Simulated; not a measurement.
AlGaN2 as one 4-atom ordering (R3m) on the zincblende lattice (r2SCAN geometry), in the program:

```cif
data_structure
_symmetry_space_group_name_H-M 'P 1'
_symmetry_Int_Tables_number 1
_cell_length_a 5.4308
_cell_length_b 5.4308
_cell_length_c 5.4308
_cell_angle_alpha 33.557
_cell_angle_beta 33.557
_cell_angle_gamma 33.557
_cell_volume 43.59
loop_
_atom_site_label
_atom_site_type_symbol
_atom_site_fract_x
_atom_site_fract_y
_atom_site_fract_z
_atom_site_occupancy
Al1 Al 0.00026 0.00026 0.00026 1
Ga1 Ga 0.49980 0.49980 0.49980 1
N1 N 0.37234 0.37234 0.37234 1
N2 N 0.87760 0.87760 0.87760 1
```

G0W0@PBE with 163 empty bands, a screening cutoff of 140 eV and a 6×6×6 mesh (PAW, contour deformation) gives 4.066 eV over the mesh points, from a PBE gap of 2.711 eV; it sums over 176 bands with 141 plane waves in the screening and a wave cutoff of 420 eV. No extrapolation in bands, cutoff or mesh was made for G0W0. No spin polarisation and no zero-point or thermal motion; the cell was built from a prototype and may be hypothetical.

(1) Estimate the gap with starting point LDA.

(2) Estimate the gap with empty bands 301, screening cutoff 210 eV.

(3) Another run gave a Kohn-Sham gap of 2.711 eV and a G0W0 gap of 3.964 eV, summing over 83 bands with 61 plane waves in the screening and a wave cutoff of 420 eV. What was changed?

Results:

(1) 4.103 eV (+0.037 eV), from a Kohn-Sham gap of 2.742 eV.

(2) 4.074 eV (+0.008 eV), from a Kohn-Sham gap of 2.711 eV.

(3) Empty bands 70, screening cutoff 80 eV. The counts of bands and plane waves show it.

With a shallow d shell on the cation, G0W0 converges slowly in bands and cutoff, so these values are in doubt.

Timing: 4 timed runs behind this (inputs of 4 atoms) needed 2 to 28 min of wall time each, on 2 threads of Arm Neoverse V2. Launch command: `dft run input.yaml --threads 2 --pin off --max-ram 3686MiB --backend cpu --events-out ev --progress --plain --runs-dir out`. The hosts were shared, and the program was a development build.
